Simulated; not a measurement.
**LaCuSeO (P4/nmm): the equilibrium volume**

Aim: the volume at which the pressure of LaCuSeO (P4/nmm) vanishes. The cell was built by placing the elements on the sites of a structure type; the runs don't test whether it is the stable form.

Method: DFT PBEsol, scalar-relativistic, plane waves, PAW.

2 further runs of the same task are left out: 2 set aside as unsound or not needed. Runs told in other sessions of the task aren't counted.

### Step 1. The system as given

Symmetry: P4/nmm, No. 129, tetragonal system. The conventional cell has a = 4.079 Å, b = 4.079 Å, c = 8.835 Å, α = 90.00°, β = 90.00°, γ = 90.00°. La (site symmetry 4mm) is surrounded by 4 O at 2.39 Å. Cu (site symmetry -4m2) is surrounded by 4 Se at 2.44 Å. Around O (site symmetry -4m2) lie 4 La at 2.39 Å. Se (site symmetry 4mm) is surrounded by 4 Cu at 2.44 Å.

Coordinates:

```cif
data_structure
_symmetry_space_group_name_H-M 'P 1'
_symmetry_Int_Tables_number 1
_cell_length_a 4.0788
_cell_length_b 4.0788
_cell_length_c 8.8348
_cell_angle_alpha 90.000
_cell_angle_beta 90.000
_cell_angle_gamma 90.000
_cell_volume 146.98
loop_
_atom_site_label
_atom_site_type_symbol
_atom_site_fract_x
_atom_site_fract_y
_atom_site_fract_z
_atom_site_occupancy
La1 La 0.50000 0.00000 0.14150 1
La2 La 0.00000 0.50000 0.85850 1
Cu1 Cu 0.00000 0.00000 0.50000 1
Cu2 Cu 0.50000 0.50000 0.50000 1
O1 O 0.00000 0.00000 0.00000 1
O2 O 0.50000 0.50000 0.00000 1
Se1 Se 0.50000 0.00000 0.65120 1
Se2 Se 0.00000 0.50000 0.34880 1
```

### Step 2. The first run (PBEsol, 4×4×2 mesh)

The input, input.yaml:

```yaml
crystal:
  lattice:
    - [4.07876395, 0.0, 0.0]
    - [0.0, 4.07876395, 0.0]
    - [0.0, 0.0, 8.83479478]
  atoms:
    - { symbol: La, position: [0.5, 0.0, 0.1415] }
    - { symbol: La, position: [0.0, 0.5, 0.8585] }
    - { symbol: Cu, position: [0.0, 0.0, 0.5] }
    - { symbol: Cu, position: [0.5, 0.5, 0.5] }
    - { symbol: O, position: [0.0, 0.0, 0.0] }
    - { symbol: O, position: [0.5, 0.5, 0.0] }
    - { symbol: Se, position: [0.5, 0.0, 0.6512] }
    - { symbol: Se, position: [0.0, 0.5, 0.3488] }
basis:
  ecutwfc: 420
kpoints:
  mp_grid: { grid: [4, 4, 2] }
hamiltonian:
  xc: pbesol
scf:
  occupations: { method: gaussian, width: 0.1 }
output:
  forces: true
  stress: true
  eigenvalues: true
```

On the command line:

```
$ dft run input.yaml --threads 8 --pin off --max-ram 14336MiB --backend cpu --events-out ev --progress --plain --runs-dir out
```

After this run come: Full relaxation (PBEsol, 6×6×2 mesh); Full relaxation.

Before running it: what results should come out? Wanted: volume; pressure; conventional cell; gap on the mesh.

The runs gave:

| quantity | value |
| --- | --- |
| volume | 17.416 Å³/atom |
| pressure | -0.03 GPa |
| conventional cell | a = 4.017 Å, b = 4.017 Å, c = 8.633 Å, α = 90.00°, β = 90.00°, γ = 90.00° |
| gap on the mesh | 1.41 eV |

From the first run shown, the volume went from 18.37 to 17.42 Å³/atom (-5.2 %) in 3 runs, where the pressure is zero within 0.03 GPa.

These are semilocal Kohn-Sham gaps, which aren't the measured quantity. Such gaps usually fall short of the measured ones. Spin-orbit coupling is left out, though the cell holds La; it can move the gap.

Wall time of the runs with 8 atoms in the input: PBEsol single point, 1.6 s; PBEsol cell relaxation (2 runs), 14 to 15 s each. They ran on 8 threads of Arm Neoverse V2. The times give a sense of scale, and aren't a controlled comparison. The hosts were shared, and the program was a development build.
